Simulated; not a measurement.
## Formation energy of ThCr2Si2-type LaIr₂Si₂

Computed with an electronic-structure code (plane waves, PAW, 420 eV cutoff): PBE with spin–orbit coupling, two-component spinors, 10×10×10 k-mesh, Gaussian smearing of 0.05 eV. The datasets are the program's generated set soft_2.

The start was a prototype's sites filled with these elements; the Crystallography Open Database holds the compound in this structure.

The structure is tetragonal, space group I4/mmm (No. 139). Conventional cell: a = 4.141 Å, b = 4.141 Å, c = 10.353 Å, α = 90.00°, β = 90.00°, γ = 90.00°. La (site symmetry 4/mmm) is surrounded by 8 Si at 3.21 Å and 8 Ir at 3.31 Å. Ir (site symmetry -4m2) is surrounded by 4 Si at 2.43 Å. Si (site symmetry 4mm) is surrounded by 4 Ir at 2.43 Å and 1 Si at 2.63 Å. (Shells end 15 % past the nearest neighbour.)

The elements were computed in their standard states with the same datasets, cutoff and functional. Total energies depend on the potentials used, so only differences within one code and one set of settings carry meaning.

Energy of the relaxed cell (5 atoms, smearing extrapolated to zero): -31466.484 eV. Elements, in eV/atom: La -6255.409, Ir -11967.176, Si -635.812.

**Question.** What is the formation energy?

**Answer.** [-31466.484 − (1 × -6255.409 + 2 × -11967.176 + 2 × -635.812)] / 5 = -1.02 eV/atom, or -98 kJ per mole of atoms.

The value is for 0 K, without zero-point energy. A negative value shows stability against the elements alone, not against other compounds or structures.

The calculation's cell holds 53 valence electrons, an odd number. Without magnetic order each Kramers pair of bands takes two, so one stays part-filled and the crystal must be a metal. (Only strong correlation, outside this picture, could make a Mott insulator of it.)

Timing: the run behind this (5 atoms in its input, 3 SCF iterations) took 2.5 min of wall time on 4 threads of Intel Xeon Platinum 8488C (Sapphire Rapids), with a peak memory of 2.9 GiB. The command was `dft run input.yaml --threads 4 --pin off --max-ram 8192MiB --backend cpu --events-out ev --progress --plain --runs-dir out`. The host was shared, so the time is rough. The program was a development build.
